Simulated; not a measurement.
Structure search: one Hf5Cl2 candidate

These are results of DFT PBE, scalar-relativistic, plane waves, PAW, not measurements. Cutoff 420 eV, Gaussian smearing, Γ-centred meshes. Cell and atoms relax first on a coarse mesh, the cell is then made exact in the group found at 0.06 to 0.08 Å, and last on a converged mesh; the steps can't lower the symmetry of their start. No spin polarisation.

The guess for Hf5Cl2 was proposed by analogy with related compounds (R-3m, No. 166). Its size is a guess.

```yaml
crystal:
  lattice:
    - [1.60000, 0.92376, 16.60000]
    - [-1.60000, 0.92376, 16.60000]
    - [0.00000, -1.84752, 16.60000]
  atoms:
    - { symbol: Hf, position: [0.23170, 0.23170, 0.23170] }
    - { symbol: Hf, position: [0.76830, 0.76830, 0.76830] }
    - { symbol: Hf, position: [0.00000, 0.00000, 0.00000] }
    - { symbol: Hf, position: [0.61590, 0.61590, 0.61590] }
    - { symbol: Hf, position: [0.38410, 0.38410, 0.38410] }
    - { symbol: Cl, position: [0.86330, 0.86330, 0.86330] }
    - { symbol: Cl, position: [0.13670, 0.13670, 0.13670] }
```

Energies over the elements count from the elements' standard structures at the same level (Cl₂ as a molecule), with no fitted energy shifts.

Question: What does it relax into?

Answer: The symmetry stays R-3m (No. 166). The volume per atom grows by 12.5 %, from 21.0 to 23.7 Å³. The shortest distance goes from 2.54 Å (Hf–Cl) to 2.61 Å (Hf–Cl). Conventional cell: a = 3.279 Å, c = 53.337 Å. Around Hf on a site of symmetry 3m lie 3 Cl at 2.61 Å, 3 Hf at 3.08 Å and 6 Hf at 3.28 Å; Hf on a site of symmetry -3m is surrounded by 12 Hf at 3.20–3.28 Å; around Hf on a second site of symmetry 3m lie 12 Hf at 3.08–3.28 Å; Cl has 3 Hf at 2.61 Å and 6 Cl at 3.28 Å.

```cif
data_structure
_symmetry_space_group_name_H-M 'R-3m:H'
_symmetry_Int_Tables_number 166
_cell_length_a 3.2795
_cell_length_b 3.2795
_cell_length_c 53.3373
_cell_angle_alpha 90.000
_cell_angle_beta 90.000
_cell_angle_gamma 120.000
_cell_volume 496.79
loop_
_atom_site_label
_atom_site_type_symbol
_atom_site_symmetry_multiplicity
_atom_site_Wyckoff_symbol
_atom_site_fract_x
_atom_site_fract_y
_atom_site_fract_z
_atom_site_occupancy
Hf1 Hf 6 c 0.33333 0.66667 0.90616 1
Hf2 Hf 3 a 0.00000 0.00000 0.00000 1
Hf3 Hf 6 c 0.66667 0.33333 0.95161 1
Cl1 Cl 6 c 0.00000 0.00000 0.87236 1
```

Question: How does it come out in energy, and is it a metal?

Answer:

- Formation energy: −0.66 eV/atom
- Gap on the 12×12×12 mesh of the 7-atom cell: 0 eV (a metal)

The last run used Gaussian smearing of 0.10 eV. These runs have no spin–orbit coupling, which can matter for Hf. A structure relaxed within its symmetry needn't be a true minimum. Another cell of the same search, in P6_3/mmc, lies 29 meV/atom lower, so this cell isn't the stable form at this level.

Timing: 3 of the runs behind this (PBE cell relaxation; inputs of 7 to 14 atoms) needed 90 s to 11 min of wall time each, on one thread of Intel Xeon 6975P-C (Granite Rapids). Launch command: `dft run input.yaml --threads 1 --pin off --max-ram 2560MiB --backend cpu --events-out ev --progress --plain --runs-dir out`. The hosts were shared, so the times are rough. The program was a development build.
